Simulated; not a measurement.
**YN: all-electron results**

```
CELL_PARAMETERS angstrom
0.00000 2.63933 2.63933
2.63933 0.00000 2.63933
2.63933 2.63933 0.00000
ATOMIC_POSITIONS crystal
Y 0.00000 0.00000 0.00000
N 0.25000 0.25000 0.25000
```

Atom numbers follow the list: Y1, N2.

Conventional cell: a = 5.279 Å, b = 5.279 Å, c = 5.279 Å, α = 90.00°, β = 90.00°, γ = 90.00°. Around Y (atom 1) lie 4 N at 2.29 Å. N (atom 2) has 4 Y at 2.29 Å as nearest neighbours.

The cell was built from the zincblende type and relaxed in the same program, and has space group F-43m; it needn't be a known or the stable phase.

Levels of theory: DFT, PBE, all-electron LAPW, scalar-relativistic; DFT, PBE, PAW with the program's default frozen-core files, scalar-relativistic.

For LAPW: a Γ-centred 12×12×12 k mesh, Fermi–Dirac smearing of 0.08 eV, basis error target 1 meV/atom, no spin polarisation. PAW takes a cutoff of 420 eV at this cell. The runs share mesh, smearing and spin set-up. Values come from LAPW unless marked.

```yaml
Smallest_direct_gap_on_the_path: 2.21 eV
Löwdin_charges_with_0.04_e_of_the_cell_spilling_out_of_the_atomic_basis_so_their_sizes_and_signs_hang_on_that_basis: Y1 0.83, N2 -0.79 e
Pressure_at_this_cell: 0.2 kbar
Volume_per_atom: 18.39 Å³
```

Q: Predict this quantity. Band gap.

A: 2.06 eV, indirect from W (-0.5, -0.25, 0.25) to Γ.

Q: Give the computed value. Bader charges (from the PAW run).

A: Y1 +1.87, N2 -1.87 e.

Timing: of two timed runs behind this (inputs of 2 atoms), the shorter took 18 s of wall time and the longer 30 s, on one thread (processor not recorded). The program was a development build.
